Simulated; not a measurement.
A run of the program:

File input.yaml:

```yaml
crystal:
  lattice:
    - [3.30628789, 0.0, 0.0]
    - [0.0, 3.35484189, 0.0]
    - [0.0, 0.0, 2.94334259]
  atoms:
    - { symbol: Zr, position: [0.022771, 0.480807, 0.152073] }
    - { symbol: B, position: [0.498985, 0.000795, 0.780122] }
kpoints:
  mp_grid: { grid: [8, 8, 9] }
scf:
  occupations: { method: fermi_dirac, width: 0.05 }
hamiltonian:
  xc: pbe
  pseudopotentials: { kind: all_electron, lapw: { basis_error: 0.001 } }
output:
  forces: true
  stress: true
  eigenvalues: true
  populations: true
```

Potentials or basis: all-electron LAPW, scalar-relativistic.

Run with:

```console
$ dft run input.yaml --threads 1 --pin off --max-ram 3072MiB --backend cpu --events-out ev --progress --plain --runs-dir out
```

Hardware: 1 thread of Intel(R) Xeon(R) Processor @ 2.50GHz (Skylake/Cascade Lake), with other jobs on the host.

Task: How long does it take, and how much memory?

Result: Wall time 2.1 min on 1 thread of Intel(R) Xeon(R) Processor @ 2.50GHz (Skylake/Cascade Lake), on a shared host, peak memory 0.51 GiB. Counts: scf iterations 9, plane waves 235, k points 290, bands 21.
